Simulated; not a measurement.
Computed with DFT PBE, scalar-relativistic, plane waves, PAW. Settings: cutoff 420 eV, Γ-centred meshes spaced at most about 0.3 Å⁻¹ (2π included), Gaussian smearing. No spin polarisation.

Each guess is relaxed in cell and atoms at zero pressure, on a coarse mesh first where it starts far from rest and then on a converged one. The steps can't lower the symmetry of the start, but it can rise. Energies are static (0 K, no zero-point motion).

Two unrelaxed guesses for Al₃BP₄:

Guess 1.

```
Al B P
1.0
     5.12625    0.00000    0.00000
     0.00000    5.12625    0.00000
     0.00000    0.00000    5.12625
Al B P
3 1 4
Cartesian
  0.0000 0.0000 2.5631
  0.0000 2.5631 0.0000
  2.5631 0.0000 0.0000
  2.5631 2.5631 2.5631
  1.2816 1.2816 1.2816
  1.2816 3.8447 3.8447
  3.8447 1.2816 3.8447
  3.8447 3.8447 1.2816
```

Guess 2.

```
Al B P
1.0
     3.62481    0.00000    0.00000
     0.00000    3.62481    0.00000
     0.00000    0.00000   10.25251
Al B P
3 1 4
Direct
  0.00000 0.00000 0.75000
  0.00000 0.00000 0.25000
  0.50000 0.50000 0.50000
  0.50000 0.50000 0.00000
  0.50000 0.00000 0.87500
  0.00000 0.50000 0.12500
  0.50000 0.00000 0.37500
  0.00000 0.50000 0.62500
```

Problem. Where do they end, and which end is lower?

Solution. Guess 1 ends lower, by 23 meV/atom. Guess 1: P-43m at 16.8 Å³/atom → P-43m at 18.4 Å³/atom; Guess 2: P-4m2 at 16.8 Å³/atom → P-4m2 at 18.4 Å³/atom. Counting P atoms around Al and B (those within 1.25 times the shortest such distance or 1.15 times the sum of covalent radii), the end of guess 1 and the end of guess 2 both have Al 4, B 4. End of guess 1. Conventional cell: a = 5.277 Å. Al has 4 P at 2.37 Å; around B lie 4 P at 2.06 Å; P is surrounded by 1 B at 2.06 Å and 3 Al at 2.37 Å. End of guess 2. Conventional cell: a = 3.689 Å, c = 10.840 Å. Al on a site of symmetry -4m2 is surrounded by 4 P at 2.34 Å; B has 4 P at 2.13 Å; around P on its first site lie 4 Al at 2.34 Å; 2 more sites not described.

Ends held by symmetry can be saddle points. Neither end is the lowest form computed: that has Al and B ordered on zinc blende sites, space group I-42m (No. 121) and lies 47 meV/atom below the better end. Some structure types and database cells were kept out of the candidates from the start, so a known form may be missing.
